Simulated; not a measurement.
## LiGaBr₄: start and end of a relaxation

A trial structure of LiGaBr₄ was built thus: random cell by space group and Wyckoff sites (Pm, No. 6). Lengths were set from tabulated atomic sizes, so they are only a guess.

start.cif

```cif
data_structure
_symmetry_space_group_name_H-M 'Pm'
_symmetry_Int_Tables_number 6
_cell_length_a 4.8821
_cell_length_b 7.6349
_cell_length_c 4.8934
_cell_angle_alpha 90.000
_cell_angle_beta 102.986
_cell_angle_gamma 90.000
_cell_volume 177.73
loop_
_atom_site_label
_atom_site_type_symbol
_atom_site_symmetry_multiplicity
_atom_site_Wyckoff_symbol
_atom_site_fract_x
_atom_site_fract_y
_atom_site_fract_z
_atom_site_occupancy
Li1 Li 1 a 0.06982 0.00000 0.61263 1
Ga1 Ga 1 b 0.26646 0.50000 0.51896 1
Br1 Br 2 c 0.53108 0.73757 0.53140 1
Br2 Br 2 c 0.94676 0.27441 0.79982 1
```

Method: DFT PBE, scalar-relativistic, plane waves, PAW. Cutoff 420 eV, Gaussian smearing, Γ-centred meshes. Cell and atoms relax first on a coarse mesh, the cell is then made exact in the group found at 0.06 to 0.08 Å, and last on a converged mesh; the steps can't lower the symmetry of their start. No spin polarisation.

end.cif

```cif
data_structure
_symmetry_space_group_name_H-M 'P2/m'
_symmetry_Int_Tables_number 10
_cell_length_a 5.9038
_cell_length_b 7.2966
_cell_length_c 6.0619
_cell_angle_alpha 90.000
_cell_angle_beta 96.732
_cell_angle_gamma 90.000
_cell_volume 259.33
loop_
_atom_site_label
_atom_site_type_symbol
_atom_site_symmetry_multiplicity
_atom_site_Wyckoff_symbol
_atom_site_fract_x
_atom_site_fract_y
_atom_site_fract_z
_atom_site_occupancy
Li1 Li 1 d 0.50000 0.00000 0.00000 1
Ga1 Ga 1 e 0.50000 0.50000 0.00000 1
Br1 Br 4 o 0.28329 0.73632 0.78198 1
```

The symmetry goes from Pm (No. 6) to P2/m (No. 10). The volume per atom grows by 45.9 %, from 29.6 to 43.2 Å³. The shortest distance goes from 2.16 Å (Br–Br) to 2.44 Å (Ga–Br). The end is written in a standard setting, so origin, axes and order of atoms can differ from the start's.

```json
{
  "Volume per atom": "43.2 Å³",
  "Density": "2.5 g/cm³",
  "Formation energy": "−0.899 eV/atom",
  "Gap on the 6×4×6 mesh of the 6-atom cell": "1.98 eV"
}
```

Energies over the elements count from the elements' standard structures at the same level, with no fitted energy shifts. The references include crystalline Br.

The last run used Gaussian smearing of 0.02 eV. No dispersion correction is applied, so the spacing and binding between layers, chains or molecules are poorly described. Kohn–Sham gaps at this level usually fall short of measured ones. The reference form of Br is held partly by dispersion forces, which this level lacks. Symmetry constrained the relaxation, so the result can be a saddle point. Another cell of the same search, in P1, lies 212 meV/atom lower, so this cell isn't the stable form at this level.

Cost: 4 of the runs behind this (PBE cell relaxation; inputs of 6 to 12 atoms) took 57 s to 6.9 min of wall time each, on one thread of Arm Neoverse V1. Launch command: `dft run input.yaml --threads 1 --pin off --max-ram 2560MiB --backend cpu --events-out ev --progress --plain --runs-dir out`. The hosts were shared, and the program was a development build.
